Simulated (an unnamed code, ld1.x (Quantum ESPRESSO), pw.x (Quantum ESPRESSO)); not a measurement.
**Equation-of-state test of one TM potential (iridium)**

Ir (Z = 77), norm-conserving Troullier–Martins (Kleinman–Bylander form), made with ld1.x (Quantum ESPRESSO) 7.5 (PBEsol, scalar-relativistic). Core [Xe] 4f14, reference 5d7 6s2 6p0. Waves: 6s (bound): rc 2.55 bohr; 5d (bound): rc 1.35 bohr; 6p (bound, empty): rc 3.65 bohr. Local part: the p channel. Core correction: a·sin(br)/r model core inside 1.40 bohr.

Crystal test: bcc Ir in pw.x 7.5, no spin, 15³ k-points, Fermi–Dirac smearing 0.01 Ry, cutoffs 85/340 Ry. The reference is all-electron LAPW (unnamed code) with the same functional, mesh and smearing; V0 and B0 come from Birch–Murnaghan fits to the pressures at five volumes. Errors are pseudo minus all-electron; Δ is the rms difference of the E(V) curves that follow from these fits, minima aligned, over ±6 % about the mean V0. Mesh and smearing are coarse, so the numbers serve the comparison and aren't converged zero-temperature values; the lattice is a test structure that the element need not adopt.

All-electron: a0 = 3.079 Å (V0 = 14.59 Å³/atom), B0 = 339.1 GPa.

Q: How far does the potential miss the all-electron equation of state?

A: mean pressure error (GPa): +30.64. The pressure does not cross zero within the volumes sampled, so no fit is given. The largest radius (3.65 bohr) exceeds half the bond length (2.52 bohr), so the spheres overlap, which is one possible source of error among others. This is a poor potential for the solid. Atomic configuration tests: 1 of 7 tests not solved or not reliable.

```tsv
V (Å³/atom)	P all-electron (GPa)	P pseudo (GPa)
13.847	20.24	58.55
14.212	9.56	43.51
14.576	0.36	30.51
14.940	-7.55	19.29
15.305	-14.36	9.60
```

Q: At the middle volume, how do free energy and pressure move when the wave cutoff is lowered (ecutrho kept at four times it)?

A:

```json
{"cutoff (Ry)": "38", "shift of F (meV/atom)": "+121.1", "shift of P (GPa)": "-3.82"}
{"cutoff (Ry)": "51", "shift of F (meV/atom)": "+86.1", "shift of P (GPa)": "-1.25"}
{"cutoff (Ry)": "68", "shift of F (meV/atom)": "+16.0", "shift of P (GPa)": "-1.10"}
```

The run at the middle volume (120 k-points, 6 iterations) took about 13 s on one core of a shared host (Neoverse-V2, 192 threads, 742 GiB, load 53).
